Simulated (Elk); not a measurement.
ThSi$_{2}$: eigenvalues along the path

```yaml
crystal:
  lattice:
    - [4.12727, 0.00000, 0.00000]
    - [-2.06364, 3.57432, 0.00000]
    - [0.00000, 0.00000, 4.16199]
  atoms:
    - { symbol: Th, position: [0.00000, 0.00000, 0.00000] }
    - { symbol: Si, position: [0.66667, 0.33333, 0.50000] }
    - { symbol: Si, position: [0.33333, 0.66667, 0.50000] }
```

Atom numbers follow the list: Th1, Si2, Si3.

The cell was built from the prototype and relaxed in the same program, and has space group P6/mmm; it needn't be a known or the stable phase.

No spin–orbit coupling, which matters for the heavy atoms here.

Level of theory: DFT, PBE, all-electron APW+lo, Dirac cores, scalar-relativistic bands in Elk 11.2.3 with local patches.

Settings: a Γ-centred 8×8×7 k mesh, Fermi–Dirac smearing of 0.0272 eV, R·Kmax = 8 on the mean sphere radius, lmax = 10, no spin polarisation; local orbitals for empty d or f shells were added to the species files; no run of a second program bears this one out, and levels, gaps and moments can depend on Elk's basis and start.

Path points, in fractions of the reciprocal vectors: Γ (0.000, 0.000, 0.000), M (0.500, 0.000, 0.000), K (0.333, 0.333, 0.000), A (0.000, 0.000, 0.500), L (0.500, 0.000, 0.500), H (0.333, 0.333, 0.500). Levels in eV from the Fermi level; bands 7 to 32, counted from the lowest band of the run. The gap is zero.

```
# k(1/Å) point b7 b8 b9 b10 b11 b12 b13 b14 b15 b16 b17 b18 b19 b20 b21 b22 b23 b24 b25 b26 b27 b28 b29 b30 b31 b32
0.000 Γ -17.34 -17.15 -17.15 -11.75 -3.47 -3.47 -2.05 -2.02 -1.93 0.35 0.35 1.78 1.78 2.84 2.84 2.95 3.16 3.43 3.86 3.86 4.31 4.50 4.50 4.78 8.96 8.96
0.059 - -17.34 -17.16 -17.16 -11.74 -3.60 -3.47 -2.04 -2.03 -1.79 0.32 0.36 1.74 1.77 2.83 2.83 2.94 3.16 3.47 3.85 3.88 4.17 4.52 4.70 4.79 8.99 9.02
0.117 - -17.34 -17.19 -17.16 -11.68 -3.92 -3.46 -2.08 -1.98 -1.48 0.25 0.38 1.65 1.76 2.81 2.82 2.92 3.17 3.57 3.82 3.92 4.02 4.59 4.81 5.03 9.07 9.22
0.176 - -17.33 -17.24 -17.17 -11.58 -4.29 -3.46 -2.14 -1.91 -1.13 0.18 0.42 1.50 1.75 2.79 2.79 2.89 3.18 3.72 3.77 3.92 3.97 4.72 4.85 5.41 9.21 9.53
0.234 - -17.32 -17.30 -17.18 -11.46 -4.69 -3.46 -2.22 -1.84 -0.87 0.23 0.47 1.31 1.73 2.76 2.77 2.86 3.20 3.73 3.85 3.88 4.00 4.92 4.93 5.81 9.40 9.94
0.293 - -17.37 -17.31 -17.20 -11.30 -5.09 -3.46 -2.32 -1.79 -0.76 0.48 0.55 1.10 1.70 2.73 2.76 2.84 3.21 3.69 3.83 4.02 4.03 5.08 5.19 6.22 9.63 10.42
0.352 - -17.45 -17.30 -17.21 -11.11 -5.48 -3.46 -2.42 -1.81 -0.69 0.66 0.85 0.88 1.67 2.70 2.75 2.83 3.21 3.67 3.87 4.01 4.15 5.30 5.50 6.59 9.90 10.97
0.410 - -17.53 -17.28 -17.23 -10.91 -5.87 -3.47 -2.52 -1.92 -0.55 0.67 0.79 1.24 1.63 2.66 2.74 2.82 3.16 3.67 3.99 4.00 4.23 5.61 5.86 6.88 10.21 11.54
0.469 - -17.60 -17.27 -17.24 -10.68 -6.25 -3.48 -2.62 -2.09 -0.34 0.47 0.94 1.58 1.59 2.63 2.74 2.82 3.09 3.68 3.96 4.27 4.28 5.98 6.25 7.05 10.54 12.10
0.527 - -17.68 -17.26 -17.26 -10.43 -6.62 -3.49 -2.72 -2.28 -0.07 0.28 1.11 1.55 1.86 2.61 2.73 2.83 3.00 3.70 3.92 4.31 4.66 6.41 6.68 7.07 10.89 12.02
0.586 - -17.75 -17.28 -17.24 -10.17 -6.98 -3.51 -2.80 -2.46 0.11 0.22 1.28 1.52 2.06 2.59 2.73 2.86 2.90 3.73 3.86 4.33 5.16 6.87 6.92 7.12 11.25 11.61
0.645 - -17.81 -17.29 -17.23 -9.89 -7.33 -3.52 -2.88 -2.62 -0.02 0.53 1.46 1.49 2.21 2.57 2.73 2.81 2.89 3.78 3.78 4.34 5.72 6.68 7.37 7.57 11.11 11.60
0.703 - -17.85 -17.30 -17.22 -9.61 -7.67 -3.53 -2.94 -2.75 -0.14 0.82 1.46 1.62 2.30 2.56 2.72 2.73 2.95 3.69 3.85 4.35 6.09 6.63 7.88 8.02 10.68 11.15
0.762 - -17.89 -17.31 -17.22 -9.31 -8.01 -3.54 -2.98 -2.85 -0.22 1.07 1.44 1.74 2.36 2.55 2.65 2.73 3.02 3.59 3.94 4.36 5.88 7.22 8.40 8.44 10.33 10.36
0.820 - -17.91 -17.31 -17.21 -9.01 -8.33 -3.55 -3.01 -2.91 -0.26 1.24 1.43 1.82 2.37 2.54 2.60 2.73 3.10 3.50 4.03 4.36 5.65 7.93 8.78 8.88 9.58 10.06
0.879 M -17.92 -17.32 -17.21 -8.79 -8.56 -3.55 -3.02 -2.93 -0.28 1.31 1.42 1.85 2.37 2.54 2.59 2.73 3.14 3.45 4.07 4.36 5.55 8.48 8.93 9.01 9.12 9.94
0.935 - -17.91 -17.32 -17.21 -8.78 -8.55 -3.75 -3.01 -2.74 -0.35 1.27 1.49 1.83 2.42 2.54 2.59 2.73 3.14 3.45 4.05 4.40 5.60 8.38 8.93 9.06 9.09 10.02
0.992 - -17.90 -17.34 -17.21 -8.76 -8.50 -4.10 -2.98 -2.41 -0.54 1.19 1.65 1.77 2.54 2.57 2.59 2.73 3.14 3.44 4.01 4.50 5.74 8.19 8.75 9.02 9.31 9.97
1.048 - -17.89 -17.38 -17.21 -8.72 -8.43 -4.47 -2.93 -2.05 -0.79 1.05 1.66 1.85 2.54 2.59 2.72 2.80 3.16 3.43 3.96 4.69 5.94 7.99 8.54 8.90 9.57 9.58
1.104 - -17.86 -17.42 -17.21 -8.67 -8.35 -4.84 -2.86 -1.68 -1.06 0.89 1.53 2.04 2.53 2.59 2.70 3.03 3.23 3.43 3.93 4.95 6.17 7.77 8.35 8.74 9.15 9.79
1.161 - -17.84 -17.47 -17.20 -8.61 -8.25 -5.20 -2.77 -1.33 -1.31 0.71 1.36 2.20 2.53 2.60 2.69 3.11 3.41 3.42 4.02 5.30 6.36 7.53 8.24 8.55 8.74 9.85
1.217 - -17.80 -17.53 -17.20 -8.53 -8.17 -5.51 -2.66 -1.59 -0.94 0.53 1.17 2.33 2.53 2.60 2.67 3.13 3.42 3.48 4.36 5.71 6.44 7.24 8.27 8.34 8.34 9.73
1.274 - -17.77 -17.58 -17.20 -8.44 -8.11 -5.77 -2.54 -1.83 -0.57 0.35 0.96 2.42 2.53 2.61 2.64 3.15 3.41 3.46 4.86 6.18 6.39 6.91 7.96 8.10 8.45 9.52
1.330 - -17.73 -17.64 -17.20 -8.33 -8.12 -5.94 -2.39 -2.04 -0.22 0.19 0.76 2.49 2.53 2.60 2.62 3.17 3.41 3.43 5.44 6.23 6.54 6.66 7.65 7.86 8.73 9.27
1.386 K -17.68 -17.68 -17.20 -8.20 -8.20 -5.99 -2.23 -2.23 0.04 0.04 0.65 2.53 2.53 2.58 2.62 3.18 3.41 3.41 6.02 6.02 6.18 6.93 7.60 7.60 9.01 9.01
1.446 - -17.73 -17.64 -17.20 -8.39 -8.06 -5.94 -2.39 -2.03 -0.10 0.01 0.81 2.49 2.53 2.60 2.62 3.16 3.41 3.44 5.65 5.77 6.75 6.80 7.33 8.09 8.76 9.18
1.506 - -17.76 -17.59 -17.20 -8.63 -7.89 -5.79 -2.53 -1.82 -0.21 -0.19 1.11 2.43 2.53 2.60 2.63 3.11 3.42 3.53 5.18 5.51 6.46 7.06 7.50 8.57 8.72 9.07
1.565 - -17.78 -17.54 -17.20 -8.92 -7.70 -5.58 -2.63 -1.59 -0.41 -0.29 1.37 2.37 2.54 2.58 2.66 3.04 3.42 3.68 4.74 5.26 6.17 6.79 7.96 8.66 8.69 9.38
1.625 - -17.78 -17.49 -17.21 -9.22 -7.50 -5.33 -2.70 -1.34 -0.64 -0.35 1.53 2.29 2.53 2.55 2.67 2.94 3.43 3.87 4.37 5.00 5.90 6.54 7.94 8.11 9.35 10.03
1.685 - -17.77 -17.44 -17.22 -9.52 -7.27 -5.06 -2.73 -1.07 -0.85 -0.39 1.56 2.21 2.46 2.56 2.69 2.84 3.44 3.98 4.20 4.76 5.65 6.29 7.52 7.85 10.15 10.62
1.745 - -17.74 -17.40 -17.23 -9.82 -7.03 -4.78 -2.74 -1.05 -0.79 -0.41 1.43 2.13 2.36 2.57 2.70 2.77 3.45 3.83 4.35 4.51 5.41 6.05 6.94 7.79 10.97 11.05
1.804 - -17.70 -17.35 -17.24 -10.11 -6.76 -4.50 -2.71 -1.22 -0.50 -0.41 1.17 2.05 2.23 2.59 2.71 2.74 3.46 3.72 4.27 4.49 5.18 5.83 6.42 7.76 11.18 11.48
1.864 - -17.65 -17.32 -17.25 -10.38 -6.47 -4.24 -2.67 -1.37 -0.40 -0.20 0.87 1.98 2.04 2.61 2.72 2.74 3.47 3.66 4.03 4.55 4.96 5.62 5.97 7.68 11.02 11.50
1.924 - -17.59 -17.28 -17.27 -10.64 -6.16 -4.00 -2.60 -1.48 -0.40 0.11 0.56 1.79 1.91 2.64 2.73 2.75 3.46 3.64 3.84 4.55 4.74 5.44 5.61 7.51 10.71 11.65
1.983 - -17.52 -17.28 -17.25 -10.88 -5.82 -3.81 -2.51 -1.58 -0.40 0.30 0.42 1.48 1.86 2.67 2.73 2.77 3.41 3.63 3.73 4.49 4.53 5.27 5.33 7.20 10.35 11.60
2.043 - -17.45 -17.30 -17.22 -11.09 -5.47 -3.66 -2.42 -1.66 -0.44 0.12 0.72 1.13 1.81 2.70 2.74 2.80 3.33 3.65 3.70 4.32 4.40 5.10 5.12 6.81 10.00 11.00
2.103 - -17.37 -17.31 -17.20 -11.28 -5.09 -3.56 -2.32 -1.73 -0.55 0.04 0.82 1.00 1.78 2.73 2.75 2.83 3.26 3.70 3.72 4.11 4.29 4.93 5.00 6.36 9.69 10.45
2.162 - -17.32 -17.30 -17.19 -11.45 -4.70 -3.50 -2.23 -1.82 -0.77 0.05 0.58 1.26 1.77 2.76 2.77 2.86 3.21 3.74 3.76 3.91 4.18 4.79 4.91 5.90 9.43 9.96
2.222 - -17.33 -17.24 -17.17 -11.58 -4.31 -3.47 -2.14 -1.91 -1.09 0.14 0.45 1.47 1.76 2.79 2.79 2.89 3.18 3.73 3.78 3.84 4.08 4.67 4.85 5.46 9.22 9.54
2.282 - -17.33 -17.19 -17.16 -11.68 -3.93 -3.47 -2.08 -1.98 -1.46 0.24 0.39 1.64 1.77 2.81 2.82 2.92 3.17 3.58 3.82 3.90 4.05 4.58 4.81 5.05 9.08 9.23
2.342 - -17.34 -17.16 -17.16 -11.73 -3.61 -3.47 -2.04 -2.03 -1.79 0.32 0.36 1.74 1.77 2.83 2.83 2.94 3.16 3.47 3.85 3.88 4.17 4.52 4.71 4.79 8.99 9.03
2.401 Γ -17.34 -17.15 -17.15 -11.75 -3.47 -3.47 -2.05 -2.02 -1.93 0.35 0.35 1.78 1.78 2.84 2.84 2.95 3.16 3.43 3.86 3.86 4.31 4.50 4.50 4.78 8.96 8.96
2.459 - -17.35 -17.15 -17.15 -11.73 -3.46 -3.46 -2.35 -1.92 -1.74 0.32 0.32 1.76 1.76 2.83 2.83 2.95 3.11 3.43 3.84 3.84 4.38 4.58 4.58 4.80 9.01 9.01
2.517 - -17.39 -17.15 -17.15 -11.66 -3.44 -3.44 -2.68 -1.89 -1.46 0.21 0.21 1.70 1.70 2.80 2.80 2.95 2.97 3.42 3.79 3.79 4.59 4.81 4.81 4.86 9.18 9.18
2.575 - -17.44 -17.15 -17.15 -11.55 -3.41 -3.41 -3.04 -1.84 -1.19 0.05 0.05 1.61 1.61 2.77 2.77 2.77 2.95 3.41 3.71 3.71 4.91 4.94 5.14 5.14 9.45 9.45
2.634 - -17.51 -17.14 -17.14 -11.40 -3.41 -3.36 -3.36 -1.76 -0.91 -0.14 -0.14 1.48 1.48 2.53 2.75 2.75 2.95 3.39 3.63 3.63 5.02 5.34 5.56 5.56 9.79 9.79
2.692 - -17.59 -17.14 -17.14 -11.22 -3.78 -3.30 -3.30 -1.67 -0.62 -0.35 -0.35 1.33 1.33 2.25 2.73 2.73 2.95 3.38 3.55 3.55 5.09 5.85 6.05 6.05 10.20 10.20
2.750 - -17.68 -17.13 -17.13 -11.02 -4.15 -3.23 -3.23 -1.56 -0.55 -0.55 -0.31 1.15 1.15 1.96 2.71 2.71 2.95 3.36 3.48 3.48 5.15 6.44 6.58 6.58 10.64 10.64
2.808 - -17.76 -17.12 -17.12 -10.81 -4.52 -3.16 -3.16 -1.43 -0.74 -0.74 0.01 0.97 0.97 1.66 2.71 2.71 2.95 3.34 3.43 3.43 5.21 7.07 7.15 7.15 10.80 11.11
2.866 - -17.84 -17.12 -17.12 -10.59 -4.86 -3.08 -3.08 -1.28 -0.91 -0.91 0.33 0.78 0.78 1.36 2.70 2.70 2.95 3.32 3.38 3.38 5.25 7.74 7.74 7.75 10.15 11.58
2.924 - -17.91 -17.11 -17.11 -10.38 -5.17 -3.01 -3.01 -1.11 -1.05 -1.05 0.61 0.61 0.66 1.07 2.69 2.69 2.95 3.29 3.34 3.34 5.29 8.36 8.36 8.44 9.60 12.03
2.982 - -17.96 -17.11 -17.11 -10.19 -5.43 -2.94 -2.94 -1.17 -1.17 -0.93 0.46 0.46 0.79 0.97 2.69 2.69 2.95 3.25 3.32 3.32 5.31 8.79 8.97 8.97 9.50 12.44
3.040 - -18.00 -17.10 -17.10 -10.04 -5.64 -2.89 -2.89 -1.25 -1.25 -0.76 0.35 0.35 0.54 1.23 2.69 2.69 2.95 3.22 3.30 3.30 5.33 8.51 9.57 9.57 10.18 12.77
3.098 - -18.03 -17.10 -17.10 -9.94 -5.77 -2.85 -2.85 -1.31 -1.31 -0.60 0.28 0.28 0.34 1.41 2.69 2.69 2.95 3.18 3.29 3.29 5.34 8.28 10.06 10.06 10.99 12.62
3.156 A -18.04 -17.10 -17.10 -9.91 -5.82 -2.84 -2.84 -1.32 -1.32 -0.53 0.25 0.25 0.25 1.47 2.69 2.69 2.95 3.17 3.29 3.29 5.34 8.19 10.28 10.28 11.77 11.91
3.215 - -18.04 -17.11 -17.10 -9.91 -5.79 -2.99 -2.89 -1.26 -1.25 -0.42 -0.08 0.27 0.59 1.48 2.67 2.69 2.96 3.19 3.29 3.29 5.37 8.20 10.16 10.27 11.52 12.02
3.273 - -18.03 -17.13 -17.11 -9.91 -5.72 -3.34 -3.03 -1.16 -1.06 -0.41 -0.09 0.32 0.92 1.52 2.63 2.68 2.97 3.26 3.30 3.30 5.45 8.21 9.87 10.24 11.00 11.79
3.332 - -18.01 -17.17 -17.11 -9.92 -5.59 -3.77 -3.21 -1.07 -0.79 -0.72 0.38 0.40 1.23 1.57 2.58 2.68 2.99 3.32 3.33 3.35 5.59 8.23 9.54 10.19 10.39 11.37
3.391 - -17.99 -17.21 -17.12 -9.92 -5.43 -4.22 -3.41 -1.01 -0.99 -0.48 0.52 0.90 1.51 1.66 2.53 2.67 3.02 3.35 3.37 3.46 5.79 8.20 9.24 9.75 10.13 10.94
3.449 - -17.96 -17.27 -17.14 -9.93 -5.23 -4.67 -3.60 -1.28 -0.91 -0.14 0.66 1.40 1.76 1.79 2.48 2.66 3.05 3.39 3.44 3.58 6.05 8.07 9.07 9.11 10.04 10.50
3.508 - -17.93 -17.33 -17.15 -9.93 -5.09 -4.99 -3.79 -1.51 -0.82 0.21 0.82 1.69 1.97 2.12 2.43 2.65 3.11 3.44 3.55 3.71 6.37 7.80 8.47 9.07 9.93 10.04
3.566 - -17.90 -17.40 -17.16 -9.94 -5.49 -4.74 -3.96 -1.71 -0.73 0.56 0.99 1.83 2.14 2.40 2.53 2.64 3.18 3.51 3.77 3.83 6.72 7.47 7.87 9.19 9.58 9.80
3.625 - -17.86 -17.47 -17.18 -9.94 -5.86 -4.48 -4.11 -1.87 -0.63 0.91 1.17 1.95 2.26 2.39 2.63 2.84 3.28 3.61 3.95 4.12 6.98 7.12 7.40 9.11 9.37 9.64
3.683 - -17.83 -17.53 -17.19 -9.93 -6.19 -4.24 -4.23 -1.97 -0.53 1.23 1.35 2.05 2.29 2.44 2.62 3.04 3.42 3.74 4.05 4.60 6.63 6.78 7.61 8.64 9.45 9.57
3.742 - -17.80 -17.59 -17.21 -9.93 -6.48 -4.36 -4.01 -2.02 -0.44 1.51 1.51 2.13 2.28 2.51 2.61 3.18 3.58 3.90 4.11 5.12 6.16 6.48 7.98 8.17 9.22 9.75
3.801 - -17.77 -17.64 -17.22 -9.92 -6.73 -4.45 -3.84 -2.01 -0.35 1.64 1.74 2.21 2.27 2.57 2.61 3.29 3.79 4.09 4.13 5.58 5.77 6.28 7.72 8.32 8.95 9.83
3.859 - -17.74 -17.68 -17.23 -9.91 -6.93 -4.52 -3.73 -1.94 -0.28 1.74 1.92 2.27 2.27 2.60 2.62 3.39 4.02 4.08 4.31 5.50 5.71 6.46 7.29 8.60 8.68 9.70
3.918 - -17.72 -17.71 -17.24 -9.90 -7.08 -4.58 -3.66 -1.85 -0.23 1.81 2.04 2.26 2.31 2.59 2.65 3.47 3.98 4.26 4.53 5.34 5.59 6.91 6.91 8.42 8.80 9.41
3.976 - -17.73 -17.71 -17.24 -9.89 -7.17 -4.61 -3.63 -1.78 -0.20 1.86 2.11 2.26 2.34 2.59 2.66 3.53 3.87 4.45 4.69 5.27 5.48 6.64 7.33 8.23 8.91 9.07
4.035 L -17.74 -17.71 -17.24 -9.89 -7.20 -4.62 -3.62 -1.75 -0.18 1.87 2.13 2.27 2.35 2.59 2.67 3.55 3.83 4.53 4.75 5.26 5.44 6.53 7.52 8.15 8.90 8.95
4.091 - -17.73 -17.71 -17.25 -9.88 -7.24 -4.58 -3.60 -1.76 -0.16 1.85 2.12 2.27 2.34 2.59 2.67 3.55 3.83 4.55 4.77 5.22 5.42 6.55 7.37 8.35 8.84 9.02
4.148 - -17.73 -17.71 -17.27 -9.84 -7.38 -4.49 -3.52 -1.79 -0.09 1.78 2.09 2.27 2.31 2.57 2.67 3.56 3.80 4.61 4.81 5.13 5.36 6.59 7.12 8.65 8.73 9.20
4.204 - -17.71 -17.70 -17.29 -9.79 -7.57 -4.36 -3.39 -1.84 0.02 1.67 2.04 2.27 2.27 2.54 2.66 3.57 3.76 4.70 4.89 5.04 5.26 6.60 6.91 8.39 9.15 9.51
4.261 - -17.69 -17.69 -17.33 -9.71 -7.80 -4.23 -3.21 -1.90 0.18 1.52 1.97 2.22 2.28 2.51 2.66 3.60 3.70 4.83 4.98 4.99 5.10 6.56 6.78 8.09 9.58 9.91
4.317 - -17.69 -17.67 -17.37 -9.61 -8.04 -4.10 -3.01 -1.97 0.38 1.35 1.88 2.16 2.29 2.48 2.66 3.64 3.65 4.91 4.95 4.98 5.11 6.48 6.72 7.78 10.01 10.39
4.373 - -17.68 -17.65 -17.42 -9.48 -8.29 -4.01 -2.79 -2.05 0.61 1.16 1.77 2.11 2.30 2.45 2.66 3.58 3.71 4.69 4.95 5.15 5.25 6.35 6.71 7.46 10.42 10.92
4.430 - -17.67 -17.62 -17.46 -9.34 -8.54 -3.94 -2.57 -2.13 0.86 0.99 1.64 2.06 2.31 2.41 2.66 3.52 3.80 4.47 4.97 5.35 5.38 6.19 6.73 7.17 10.77 11.45
4.486 - -17.67 -17.58 -17.51 -9.17 -8.77 -3.91 -2.39 -2.21 0.87 1.11 1.48 2.01 2.33 2.38 2.66 3.49 3.92 4.27 4.99 5.50 5.55 5.99 6.77 6.94 11.03 11.93
4.543 H -17.67 -17.55 -17.55 -8.98 -8.98 -3.90 -2.28 -2.28 0.82 1.32 1.32 1.99 2.36 2.36 2.67 3.48 4.08 4.08 4.99 5.56 5.77 5.77 6.82 6.82 11.13 12.23
4.602 - -17.67 -17.58 -17.51 -9.18 -8.75 -3.91 -2.34 -2.27 0.88 1.12 1.45 2.02 2.33 2.38 2.66 3.49 3.90 4.29 4.98 5.49 5.53 6.02 6.85 6.88 11.01 11.99
4.662 - -17.68 -17.61 -17.47 -9.36 -8.50 -3.93 -2.38 -2.37 0.92 1.02 1.48 2.10 2.32 2.41 2.66 3.56 3.75 4.54 4.90 5.31 5.31 6.28 6.84 7.13 10.71 11.63
4.722 - -17.69 -17.62 -17.43 -9.51 -8.23 -3.96 -2.57 -2.40 0.70 1.20 1.44 2.19 2.31 2.44 2.65 3.62 3.68 4.71 4.76 5.13 5.18 6.54 6.75 7.52 10.34 11.18
4.781 - -17.71 -17.62 -17.38 -9.63 -7.93 -3.99 -2.82 -2.40 0.49 1.36 1.36 2.26 2.31 2.47 2.63 3.50 3.87 4.45 4.70 5.13 5.26 6.56 6.81 7.99 10.00 10.68
4.841 - -17.73 -17.61 -17.34 -9.73 -7.61 -4.01 -3.12 -2.37 0.28 1.25 1.46 2.30 2.31 2.50 2.60 3.39 4.07 4.18 4.47 5.18 5.56 6.23 7.07 8.52 9.77 10.18
4.901 - -17.76 -17.59 -17.31 -9.80 -7.26 -4.01 -3.43 -2.31 0.08 1.12 1.48 2.30 2.32 2.53 2.56 3.29 3.89 4.20 4.23 5.41 5.78 5.91 7.29 9.04 9.66 9.72
4.960 - -17.79 -17.55 -17.27 -9.86 -6.89 -4.00 -3.75 -2.22 -0.11 0.97 1.44 2.26 2.33 2.49 2.56 3.19 3.66 4.01 4.20 5.25 5.84 6.27 7.41 9.38 9.42 9.64
5.020 - -17.82 -17.51 -17.24 -9.89 -6.50 -4.07 -3.97 -2.10 -0.29 0.79 1.33 2.19 2.34 2.41 2.59 3.07 3.46 3.82 4.11 4.69 6.39 6.64 7.35 9.27 9.49 9.68
5.080 - -17.86 -17.45 -17.21 -9.92 -6.09 -4.38 -3.91 -1.95 -0.46 0.58 1.18 2.10 2.31 2.37 2.61 2.88 3.31 3.67 4.00 4.18 7.02 7.02 7.10 9.36 9.40 9.76
5.140 - -17.89 -17.39 -17.18 -9.93 -5.66 -4.68 -3.82 -1.76 -0.61 0.34 1.01 1.98 2.17 2.39 2.57 2.63 3.20 3.55 3.79 3.86 6.75 7.40 7.68 9.20 9.68 9.85
5.199 - -17.93 -17.33 -17.16 -9.93 -5.21 -4.95 -3.70 -1.55 -0.74 0.08 0.84 1.86 1.99 2.10 2.43 2.64 3.12 3.46 3.56 3.73 6.40 7.76 8.35 9.08 9.95 10.04
5.259 - -17.96 -17.27 -17.14 -9.93 -5.20 -4.75 -3.56 -1.30 -0.86 -0.21 0.67 1.54 1.75 1.78 2.47 2.66 3.06 3.40 3.44 3.60 6.08 8.04 9.03 9.06 10.04 10.44
5.319 - -17.99 -17.22 -17.13 -9.92 -5.41 -4.28 -3.39 -1.03 -0.97 -0.51 0.53 0.97 1.53 1.65 2.52 2.67 3.02 3.35 3.37 3.47 5.81 8.20 9.22 9.70 10.13 10.87
5.378 - -18.01 -17.17 -17.11 -9.92 -5.59 -3.81 -3.21 -1.06 -0.79 -0.74 0.41 0.41 1.24 1.58 2.58 2.68 2.99 3.32 3.33 3.36 5.60 8.23 9.52 10.19 10.36 11.32
5.438 - -18.02 -17.13 -17.11 -9.91 -5.71 -3.36 -3.04 -1.15 -1.06 -0.42 -0.07 0.32 0.93 1.52 2.63 2.68 2.97 3.26 3.30 3.30 5.46 8.21 9.86 10.24 10.98 11.76
5.498 - -18.04 -17.11 -17.10 -9.91 -5.79 -2.99 -2.89 -1.26 -1.25 -0.41 -0.09 0.27 0.59 1.49 2.67 2.69 2.96 3.20 3.29 3.29 5.37 8.20 10.16 10.27 11.51 12.03
5.557 A -18.04 -17.10 -17.10 -9.91 -5.82 -2.84 -2.84 -1.32 -1.32 -0.53 0.25 0.25 0.25 1.47 2.69 2.69 2.95 3.17 3.29 3.29 5.34 8.19 10.28 10.28 11.77 11.91
```

Time and hardware: the Elk run behind this (3 atoms in its input) took 1.8 min on one thread of Intel Xeon Platinum 8375C (Ice Lake). Launch command: `OMP_NUM_THREADS=1 elk`. The host was shared with other jobs, which can slow a run.
